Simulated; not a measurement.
Free-standing sheet of InPCl$_{2}$ (a trial structure of the chair type), relaxed with PBE+D3(BJ):

```xyz
4
Lattice="4.2536 0.0000 0.0000 -2.1268 3.6837 0.0000 0.0000 0.0000 34.5200" Properties=species:S:1:pos:R:3 pbc="T T F"
In    0.0000    2.4558   16.4301
P     2.1268    1.2279   15.6147
Cl    0.0000    2.4558   18.7634
Cl    2.1268    1.2279   13.5418
```

The first numbers come from DFT PBE+D3(BJ), scalar-relativistic, plane waves, PAW. Cutoff 420 eV; k points 9×9×1 on the computed 4-atom cell (Γ-centred); Gaussian smearing, width 0.02 eV; no spin polarisation. The sheet is isolated along c (Coulomb cut-off).

```
Band gap on the sampled k points                  : 1.25 eV
Least direct gap                                  : 1.25 eV (the gap is direct)
Ionisation potential from the Kohn-Sham band edge : 7.56 eV (top face), 5.64 eV (bottom face)
Electron affinity from the Kohn-Sham band edge    : 6.31 eV (top face), 4.39 eV (bottom face)
```

Q: What does r2SCAN give at the same atoms (9×9×1 mesh, 500 eV)?

A: Band gap on the sampled k points 1.60 eV; least direct gap 1.60 eV (the gap is direct); ionisation potential from the Kohn-Sham band edge 7.90 eV (top face), 5.86 eV (bottom face); electron affinity from the Kohn-Sham band edge 6.30 eV (top face), 4.26 eV (bottom face).

Q: What does HSE06+D3(BJ) give at the same atoms (6×6×1 mesh, 420 eV)?

A: Band gap on the sampled k points 2.14 eV; least direct gap 2.14 eV (the gap is direct); ionisation potential from the Kohn-Sham band edge 8.32 eV (top face), 6.27 eV (bottom face); electron affinity from the Kohn-Sham band edge 6.18 eV (top face), 4.13 eV (bottom face).

Wall times with 4 atoms in the input: r2SCAN single point, 70 s; PBE+D3(BJ) single point, 2.5 min; HSE06+D3(BJ) single point, 21 min. They ran on one thread (processor not recorded). This isn't a like-for-like benchmark. The program was a development build.
